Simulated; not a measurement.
The calculation used DFT PBE, scalar-relativistic, plane waves, PAW, and for the lanthanide a 4f-in-core norm-conserving potential. Settings: cutoff 690 eV, Γ-centred meshes spaced at most about 0.3 Å⁻¹ (2π included), Gaussian smearing. No spin polarisation.

All energies are static (0 K, no zero-point motion).

Problem. Which of these relaxed structures of CsSmF4 is the lowest in energy?
1.

Space group P4/mmm (No. 123). a = 6.147 Å, b = 6.147 Å, c = 3.270 Å, α = 90.00°, β = 90.00°, γ = 90.00°
```tsv
atom	site	symmetry	x	y	z
Cs	1a	4/mmm	0.0000	0.0000	0.0000
Sm	1c	4/mmm	0.5000	0.5000	0.0000
F	4o	m2m.	0.7823	0.5000	0.5000
```

2.

Space group P4/mmm (No. 123). a = 3.997 Å, b = 3.997 Å, c = 7.056 Å, α = 90.00°, β = 90.00°, γ = 90.00°
```csv
atom,site,symmetry,x,y,z
Cs,1d,4/mmm,0.5000,0.5000,0.5000
Sm,1a,4/mmm,0.0000,0.0000,0.0000
F,4i,2mm.,0.5000,0.0000,0.8171
```

Solution. 2. The other, cell 1, lies 0.36 eV/atom higher. Counting F atoms around Cs and Sm (those within 1.25 times the shortest such distance or 1.15 times the sum of covalent radii, 1.27 where that leaves under three; the shortest distance is added where it exceeds 1.18 times the sum of covalent radii): cell 2 has Cs 8, Sm 8; cell 1 has Cs 16 from 3.7 Å, Sm 8. Both come from invented guesses.

Cells relaxed within their symmetry can be saddle points. Some types were kept out of the candidates beforehand, so the set may lack a known form.

The lanthanide is trivalent by construction, without f bands, f moments or other valences.
